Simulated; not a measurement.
# LaSb (rocksalt): zero-pressure volume and bulk modulus with PBE + D3(BJ)

The task here is to estimate one member of a computed series from the others.

Program: an electronic-structure code. Level of theory: DFT PBE + D3(BJ), scalar-relativistic, plane waves, PAW. These are calculated values, not measurements.

**The starting structure**

It takes space group Fm-3m (No. 225, cubic). The conventional cell has a = 6.490 Å, b = 6.490 Å, c = 6.490 Å, α = 90.00°, β = 90.00°, γ = 90.00°. La (site symmetry m-3m) is surrounded by 6 Sb at 3.24 Å. Around Sb (site symmetry m-3m) lie 6 La at 3.24 Å.

As a file:

```
La Sb
1.0
     0.00000    3.24500    3.24500
     3.24500    0.00000    3.24500
     3.24500    3.24500    0.00000
La Sb
1 1
Direct
  0.50000 0.50000 0.50000
  0.00000 0.00000 0.00000
```

An earlier run on this cell at PBE gave 1.60 GPa at 34.170 Å³/atom (6×6×6 mesh), metallic.

Set-up of the first run:

input.yaml

```yaml
crystal:
  lattice:
    - [0.0, 3.2449990147, 3.2449990147]
    - [3.2449990147, 0.0, 3.2449990147]
    - [3.2449990147, 3.2449990147, 0.0]
  atoms:
    - { symbol: La, position: [0.5, 0.5, 0.5] }
    - { symbol: Sb, position: [0.0, 0.0, 0.0] }
basis:
  ecutwfc: 420
  ecutrho_ratio: 4
kpoints:
  mp_grid: { grid: [6, 6, 6] }
hamiltonian:
  xc: pbe
  dispersion: d3bj
scf:
  occupations: { method: gaussian, width: 0.05 }
output:
  forces: true
  stress: true
  eigenvalues: true
```

Command:

```console
dft run input.yaml --threads 4 --pin off --max-ram 6144MiB --backend cpu --events-out ev --progress --plain --runs-dir out
```

Steps of the session up to this table: At the given cell; Stepping to 34.033 Å³/atom; Stepping to 33.858 Å³/atom; Volume × 0.98 of the new zero; Volume × 1.02 of the new zero; Volume × 0.96 of the new zero; Volume × 1.04 of the new zero.

One table of the session follows, with a row left open; its other results are not shown here.

It belongs to the step «Energy and pressure against volume». 

| volume (Å³/atom) | energy (meV/atom) | pressure (GPa) |
| --- | --- | --- |
| 32.503 | 10.45 | 2.51 |
| 33.180 | 2.53 | 1.20 |
| 33.858 | 0.00 | 0.00 |
| 34.535 | ? | ? |
| 35.212 | 9.02 | -2.07 |

Estimate the missing values for volume (Å³/atom) = 34.535.

Worked estimate for «energy (meV/atom)». A straight line through the neighbours (33.858, 0.00) and (35.212, 9.02) gives 0.00 + (9.02 − 0.00) × (34.535 − 33.858) / (35.212 − 33.858) = 4.51; a parabola fitted to 3 rows on both sides gives 2.17.

**Answer.** energy (meV/atom): 2.32; pressure (GPa): -1.09. In «energy (meV/atom)» the line misses by +2.19 and the parabola by -0.15.

Timing: 8 of the runs behind this (inputs of 2 atoms) took 0.54 to 2 s of wall time each (median 0.59 s), on 4 threads of Intel Xeon Platinum 8488C (Sapphire Rapids). For example: PBE single point, 2 s. The hosts were shared, and the program was a development build.
